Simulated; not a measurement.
## ZnO: modes against the lattice constant

All numbers below come from DFT LDA, scalar-relativistic, plane waves, PAW. Settings: 420 eV plane-wave cutoff, Γ-centred 16×16×16 mesh, Fermi-Dirac smearing of 0.15 eV. No spin polarisation. Phonons by linear response, acoustic sum rule imposed.

The cell is fixed (symmetry leaves no force on the atoms) and stands under -3.9 GPa:
```
Zn O
1.0
     2.62980    0.00000    0.00000
     0.00000    2.62980    0.00000
     0.00000    0.00000    2.62980
Zn O
1 1
Direct
  0.00000 0.00000 0.00000
  0.50000 0.50000 0.50000
```

Its imaginary modes show that this cell, the ideal cubic caesium chloride prototype, isn't a minimum of the energy. In a metal, frequencies and elastic constants depend on the k mesh and the smearing, soft modes and shear constants most. A semilocal functional can close a gap that the real compound has.

How do the optical zone-centre modes (counted from the lowest optical one, degenerate ones once; i marks imaginary ones) of this metal change over a = 2.593 and 2.630 Å?

Results:

| a (Å) | 2.593 | 2.630 |
| --- | --- | --- |
| pressure (GPa) | 4.7 | -3.9 |
| mode 1 (cm⁻¹) | 41i | 128i |

Cost: 2 runs of about 0.41 core-minutes in all, on Intel Xeon 6975P-C (Granite Rapids) (shared hosts).